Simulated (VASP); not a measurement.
Input of a VASP 6.6.1 run:

The input INCAR:

```
SYSTEM = Rh
ALGO     = Normal         ! electronic algorithm
EDIFF    = 1E-6           ! SCF threshold, eV
EDIFFG   = -0.01          ! ionic threshold
ENCUT    = 520            ! plane-wave cutoff, eV
GGA      = PE             ! functional
IBRION   = 2              ! ionic algorithm
ISIF     = 3              ! what is computed and relaxed
ISMEAR   = 1              ! smearing method
KPAR     = 2            
LASPH    = .TRUE.         ! aspherical terms in the spheres
LATTICE_CONSTRAINTS= .FALSE. .FALSE. .TRUE.
LCHARG   = .FALSE.        ! write CHGCAR
LREAL    = .FALSE.        ! projectors in reciprocal space
LWAVE    = .FALSE.        ! write WAVECAR
NELM     = 120            ! most SCF steps
NSW      = 90             ! ionic steps
PREC     = Accurate       ! precision mode
SIGMA    = 0.1            ! smearing width, eV
```

Contents of KPOINTS:

```
k-points
0
G
  20 20 7
  0 0 0
```

POSCAR

```
Rh
1.0
    2.7076391100      0.0000000000      0.0000000000
   -1.3538195600      2.3448842800      0.0000000000
    0.0000000000      0.0000000000     11.0538863800
Rh
5
Direct
    0.0000000000      0.0000000000      0.0000000000
    0.3333330000      0.6666670000      0.2000000700
    0.6666670000      0.3333330000      0.4000001500
    0.0000000000      0.0000000000      0.6000002200
    0.3333330000      0.6666670000      0.8000002900
```

Potentials or basis: VASP PAW PBE potentials, release 64 (Rh_pv).

Command:

```sh
$ cat potpaw_PBE.64/Rh_pv/POTCAR > POTCAR
$ mpirun -np 2 vasp_std > vasp.out
```

**Question.** What does it give for the relaxed volume?

**Answer.** 14.04 Å³/atom.

**Question.** Predict the band gap on the k mesh.

**Answer.** None (metal or under the smearing width).

**Question.** Estimate the relaxed cell.

**Answer.** a = 2.708 Å, b = 2.708 Å, c = 11.060 Å, α = 90.00°, β = 90.00°, γ = 120.00°.

**Question.** What does it give for the space group after relaxing (to 0.05 Å)?

**Answer.** P-3m1 (No. 164).

Forces on the atoms (eV/Å):
```
Rh   0.000  0.000  0.003
Rh   0.000  0.000  0.000
Rh   0.000  0.000  0.000
Rh   0.000  0.000  0.000
Rh   0.000  0.000 -0.003
```

The PBE cell relaxation behind this (5 atoms in its input) took 15 min on 2 MPI ranks of Intel Xeon Platinum 8488C (Sapphire Rapids). The host was shared with other jobs.
